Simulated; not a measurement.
Computed with DFT PBE, scalar-relativistic, plane waves, PAW. Settings: cutoff 420 eV, Γ-centred meshes spaced at most about 0.3 Å⁻¹, and about 0.25 Å⁻¹ or finer for metals (2π included), Gaussian smearing. No spin polarisation.

Temperature and zero-point effects are left out.

Compare these two cells of Hg2O, each relaxed at this level.

A.

```
Hg O
1.0
     0.00000    5.11756    5.72403
     3.06647    0.00000    5.72403
     3.06647    5.11756    0.00000
Hg O
4 2
Direct
  0.55946 0.20994 0.79006
  0.20994 0.55946 0.44054
  0.44054 0.79006 0.20994
  0.79006 0.44054 0.55946
  0.75000 0.75000 0.75000
  0.25000 0.25000 0.25000
```

B.

```
Hg O
1.0
     2.60591   -2.54501    0.00000
     2.60591    2.54501    0.00000
    -1.10227    0.00000    5.08434
Hg O
2 1
Cartesian
  0.1778 0.5009 3.6350
  3.9318 0.5009 1.4493
  2.6059 -0.3391 0.0000
```

Question: Which would you expect to be lower, and how large is the difference?

Answer: B is lower, by 78 meV/atom. A has space group Fmmm (No. 69), 29.9 Å³/atom and no gap on its mesh; B has space group C2 (No. 5), 22.5 Å³/atom and no gap. Counting O atoms around Hg (those within 1.25 times the shortest such distance or 1.15 times the sum of covalent radii; a plus sign parts nearer from farther groups), A has Hg 2 and B has Hg 1+1. Both come from invented guesses.

No dispersion correction is applied, so the spacing and binding between layers, chains or molecules are poorly described (Fmmm, C2), and this can change margins and order among such cells. Spin–orbit coupling, which can matter for Hg, is left out. Cells relaxed within their symmetry can be saddle points.
